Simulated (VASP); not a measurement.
# MoP: STM pictures by Tersoff and Hamann

MoP, slab, 8 atoms in the cell. PBE, Tersoff-Hamann STM maps; PAW potentials Mo_sv, P (PBE set).

## Input

INCAR.step1:
```
SYSTEM = MoP
ALGO = Normal
EDIFF = 1E-7
ENCUT = 700
GGA = PE
ISMEAR = 0
KPAR = 4
LASPH = .True.
LCHARG = .False.
LMAXMIX = 4
LREAL = .False.
LWAVE = .True.
NBANDS = 54
NELM = 120
PREC = Accurate
SIGMA = 0.02
```

INCAR.step2, as INCAR.step1 but for:
```
- KPAR = 4
- LWAVE = .True.
+ EINT = -0.8 0
+ ISTART = 1
+ LPARD = .True.
+ LWAVE = .False.
+ NBMOD = -3
```

INCAR.step3, as INCAR.step2 but for:
```
- EINT = -0.8 0
+ EINT = 0 0.8
```

INCAR.step4 to INCAR.step5 change the same tag again: EINT = -1.6 0, 0 1.6.

KPOINTS:
```
Automatic mesh
0
Gamma
  20 20 1
  0 0 0
```

POSCAR:
```
MoP
1.0
    3.1910000000      0.0000000000      0.0000000000
    0.0000000000      3.2230000535      0.0000000000
    0.0000000000      0.0000000000     24.3039997422
Mo P
4 4
Direct
    0.0000000000      0.5000000000      0.3085911817
    0.0000000000      0.0000000000      0.4234364727
    0.0000000000      0.5000000000      0.5382817637
    0.0000000000      0.0000000000      0.6531270547
    0.5000000000      0.0000000000      0.3468729453
    0.5000000000      0.5000000000      0.4617182363
    0.5000000000      0.0000000000      0.5765635273
    0.5000000000      0.5000000000      0.6914088183
```

Commands (each step's output is kept before the next begins):
```
cat potpaw_PBE.64/Mo_sv/POTCAR potpaw_PBE.64/P/POTCAR > POTCAR
cp INCAR.step1 INCAR
mpirun -np 4 vasp_std > vasp.out
cp INCAR.step2 INCAR
mpirun -np 1 vasp_std > vasp.out
mv PARCHG PARCHG.sample_bias_-0.8_V
cp INCAR.step3 INCAR
mpirun -np 1 vasp_std > vasp.out
mv PARCHG PARCHG.sample_bias_+0.8_V
cp INCAR.step4 INCAR
mpirun -np 1 vasp_std > vasp.out
mv PARCHG PARCHG.sample_bias_-1.6_V
cp INCAR.step5 INCAR
mpirun -np 1 vasp_std > vasp.out
mv PARCHG PARCHG.sample_bias_+1.6_V
```

## Result

STM maps: mean density at the tip's height over the top atom, largest over smallest, height range of the constant-current surface, and where the map is brightest:

| Picture | Height (Å) | Mean (e/Å³) | Contrast | Corrugation (Å) | Brightest near |
|---|---|---|---|---|---|
| sample bias -0.8 V | 2 | 1.27e-03 | 8.26 | 0.73 | P at 0.0 Å |
| sample bias -0.8 V | 3 | 7.87e-05 | 5.39 | 0.59 | P at 0.0 Å |
| sample bias -0.8 V | 4 | 4.38e-06 | 3.90 | 0.47 | P at 0.1 Å |
| sample bias +0.8 V | 2 | 1.04e-03 | 5.34 | 0.63 | P at 0.0 Å |
| sample bias +0.8 V | 3 | 6.04e-05 | 2.73 | 0.34 | P at 0.0 Å |
| sample bias +0.8 V | 4 | 3.48e-06 | 2.59 | 0.31 | P at 0.0 Å |
| sample bias -1.6 V | 2 | 2.88e-03 | 8.94 | 0.75 | P at 0.0 Å |
| sample bias -1.6 V | 3 | 1.63e-04 | 4.99 | 0.55 | P at 0.0 Å |
| sample bias -1.6 V | 4 | 8.38e-06 | 3.53 | 0.43 | P at 0.0 Å |
| sample bias +1.6 V | 2 | 2.02e-03 | 5.44 | 0.68 | P at 0.0 Å |
| sample bias +1.6 V | 3 | 1.55e-04 | 2.91 | 0.41 | P at 0.0 Å |
| sample bias +1.6 V | 4 | 1.32e-05 | 2.13 | 0.30 | P at 0.1 Å |

Constant-height map, sample bias -0.8 V, 2 Å over the top atom, scaled to its maximum; rows along a, columns along b:

| 0 | 1 | 2 | 3 | 4 | 5 | 6 | 7 | 8 | 9 | 10 | 11 |
|---|---|---|---|---|---|---|---|---|---|---|---|
| 0.12 | 0.13 | 0.14 | 0.16 | 0.19 | 0.20 | 0.21 | 0.20 | 0.19 | 0.16 | 0.14 | 0.13 |
| 0.13 | 0.13 | 0.15 | 0.19 | 0.22 | 0.24 | 0.26 | 0.24 | 0.22 | 0.19 | 0.15 | 0.13 |
| 0.14 | 0.15 | 0.18 | 0.24 | 0.30 | 0.34 | 0.36 | 0.34 | 0.30 | 0.24 | 0.18 | 0.15 |
| 0.15 | 0.18 | 0.23 | 0.33 | 0.44 | 0.51 | 0.55 | 0.51 | 0.44 | 0.33 | 0.23 | 0.18 |
| 0.17 | 0.21 | 0.29 | 0.43 | 0.60 | 0.72 | 0.77 | 0.72 | 0.60 | 0.43 | 0.29 | 0.21 |
| 0.18 | 0.23 | 0.32 | 0.50 | 0.71 | 0.85 | 0.92 | 0.85 | 0.71 | 0.50 | 0.32 | 0.23 |
| 0.19 | 0.24 | 0.34 | 0.54 | 0.77 | 0.92 | 1.00 | 0.92 | 0.77 | 0.54 | 0.34 | 0.24 |
| 0.18 | 0.23 | 0.32 | 0.50 | 0.71 | 0.85 | 0.92 | 0.85 | 0.71 | 0.50 | 0.32 | 0.23 |
| 0.17 | 0.21 | 0.29 | 0.43 | 0.60 | 0.72 | 0.77 | 0.72 | 0.60 | 0.43 | 0.29 | 0.21 |
| 0.15 | 0.18 | 0.23 | 0.33 | 0.44 | 0.51 | 0.55 | 0.51 | 0.44 | 0.33 | 0.23 | 0.18 |
| 0.14 | 0.15 | 0.18 | 0.24 | 0.30 | 0.34 | 0.36 | 0.34 | 0.30 | 0.24 | 0.18 | 0.15 |
| 0.13 | 0.13 | 0.15 | 0.19 | 0.22 | 0.24 | 0.26 | 0.24 | 0.22 | 0.19 | 0.15 | 0.13 |

Limits: the tip is a point and the surface isn't relaxed.

VASP 6.6.1 took 1740 s on 4 cores (Intel Xeon Platinum 8259CL @ 2.50GHz (Skylake/Cascade Lake)), a shared host.
